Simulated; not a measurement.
Level of theory: DFT PBE, scalar-relativistic, plane waves, PAW. Cutoff 420 eV, Γ-centred meshes of about 0.25 Å⁻¹ or finer for metals and 0.3 Å⁻¹ for insulators (2π included), Gaussian smearing. No spin polarisation.

All energies are static (0 K, no zero-point motion).

Two forms of Si6Ge were relaxed alike.

A.

Space group Immm (No. 71). a = 4.445 Å, b = 5.298 Å, c = 9.487 Å, α = 90.00°, β = 90.00°, γ = 90.00°
| atom | site | symmetry | x | y | z |
| --- | --- | --- | --- | --- | --- |
| Si | 8l | m.. | 0.0000 | 0.7522 | 0.8666 |
| Si | 4j | mm2 | 0.5000 | 0.0000 | 0.8622 |
| Ge | 2c | mmm | 0.5000 | 0.5000 | 0.0000 |

B.

Space group I-4 (No. 82). a = 5.970 Å, b = 5.970 Å, c = 7.145 Å, α = 90.00°, β = 90.00°, γ = 90.00°
| atom | site | symmetry | x | y | z |
| --- | --- | --- | --- | --- | --- |
| Si | 2c | -4.. | 0.0000 | 0.5000 | 0.2500 |
| Si | 8g | 1 | 0.2606 | 0.3626 | 0.7573 |
| Si | 2b | -4.. | 0.0000 | 0.0000 | 0.5000 |
| Ge | 2a | -4.. | 0.0000 | 0.0000 | 0.0000 |

Task: Which form is favoured at zero pressure, and by what margin per atom?

Result: B is lower, by 7 meV/atom. A has space group Immm (No. 71), 16.0 Å³/atom and no gap on its mesh; B has space group I-4 (No. 82), 18.2 Å³/atom and no gap. Counting Si atoms around Ge (those within 1.25 times the shortest such distance or 1.15 times the sum of covalent radii; the shortest distance is added where it is long for a bond), A has Ge 12 from 2.9 Å and B has Ge 4. The lower one is the more open, so pressure narrows the difference. Even the lower one lies +0.43 eV/atom against the reference forms of the elements (uncorrected), so neither is stable at this level. In A, around Si on a site of symmetry m lie 6 Si at 2.53–2.67 Å, 2 Ge at 2.89 Å and 2 Si at 3.14 Å; around Si on a site of symmetry mm2 lie 7 Si at 2.55–2.61 Å and 2 Ge at 2.95 Å; around Ge lie 12 Si at 2.89–2.95 Å. In B, around Si on a site of symmetry -4 lie 4 Si at 2.59 Å; Si on a site of symmetry 1 has 4 Si at 2.39–2.59 Å and 1 Ge at 2.47 Å; Ge has 4 Si at 2.47 Å; 1 more site not described. Both come from trial cells of a structure search, whose lowest cell (Pm, 19.5 Å³/atom) lies 201 meV/atom below the lower of the two.

The k mesh leaves some 4 meV/atom of noise in the energy of each metallic cell. Cells relaxed within their symmetry can be saddle points. Some structure types and database cells were kept out of the candidates from the start, so a known form may be missing.

Cost: 3 of the runs behind this (PBE cell relaxation; inputs of 7 to 14 atoms) needed 63 s to 3 min of wall time each, on 1 to 4 threads of Intel Xeon Platinum 8488C (Sapphire Rapids). Launch command of the longest: `dft run input.yaml --threads 1 --pin off --max-ram 2560MiB --backend cpu --events-out ev --progress --plain --runs-dir out`. The hosts were shared, and the program was a development build.
